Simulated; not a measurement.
Computed with DFT PBE, scalar-relativistic, plane waves, PAW. Settings: cutoff 420 eV, Γ-centred meshes spaced at most about 0.3 Å⁻¹, and about 0.25 Å⁻¹ or finer for metals (2π included), Gaussian smearing. Spin is collinear in cells that carry moments; the others ran without spin or lost their moments.

These are static total energies at zero pressure.

Question: Which of these relaxed structures of Ta₂Ge₅Mo is the lowest in energy?
A.
(parallel moments up to 0.8 μB)
Space group Fmmm (No. 69). a = 4.888 Å, b = 8.621 Å, c = 14.089 Å, α = 90.00°, β = 90.00°, γ = 90.00°
| atom | site | symmetry | x | y | z |
| --- | --- | --- | --- | --- | --- |
| Ta | 8i | mm2 | 0.0000 | 0.0000 | 0.8197 |
| Ge | 16m | m.. | 0.5000 | 0.8286 | 0.8432 |
| Ge | 4a | mmm | 0.0000 | 0.0000 | 0.0000 |
| Mo | 4b | mmm | 0.5000 | 0.0000 | 0.0000 |

B.
(no moments)
Space group P4/mmm (No. 123). a = 3.606 Å, b = 3.606 Å, c = 10.885 Å, α = 90.00°, β = 90.00°, γ = 90.00°
```tsv
atom	site	symmetry	x	y	z
Ta	2h	4mm	0.5000	0.5000	0.6253
Ge	4i	2mm.	0.0000	0.5000	0.8184
Ge	1b	4/mmm	0.0000	0.0000	0.5000
Mo	1c	4/mmm	0.5000	0.5000	0.0000
```

C.
(no moments)
Space group P4/mmm (No. 123). a = 3.910 Å, b = 3.910 Å, c = 9.004 Å, α = 90.00°, β = 90.00°, γ = 90.00°
| atom | site | symmetry | x | y | z |
| --- | --- | --- | --- | --- | --- |
| Ta | 1a | 4/mmm | 0.0000 | 0.0000 | 0.0000 |
| Ta | 1d | 4/mmm | 0.5000 | 0.5000 | 0.5000 |
| Ge | 4i | 2mm. | 0.0000 | 0.5000 | 0.2634 |
| Ge | 1c | 4/mmm | 0.5000 | 0.5000 | 0.0000 |
| Mo | 1b | 4/mmm | 0.0000 | 0.0000 | 0.5000 |

Answer: A. The next of these, B, lies 86 meV/atom higher. Counting Ge atoms around Mo and Ta (those within 1.25 times the shortest such distance or 1.15 times the sum of covalent radii, 1.27 where that leaves under three; a plus sign parts nearer from farther groups; a slash parts the counts of unlike sites): A has Ta 9, Mo 6; B has Ta 8, Mo 8; C has Ta 8/4+8, Mo 8. B holds Ge–Ge nets (shortest 2.55 Å) (bonds between like non-metal atoms; other contacts aren't counted). All come from invented guesses. Even the lowest of the cells shown lies +0.16 eV/atom against the elements.

These runs have no spin–orbit coupling, which can matter for Ta. Another magnetic order may lie lower. Cells relaxed within their symmetry can be saddle points. Some structure types and database cells were kept out of the candidates from the start, so a known form may be missing.
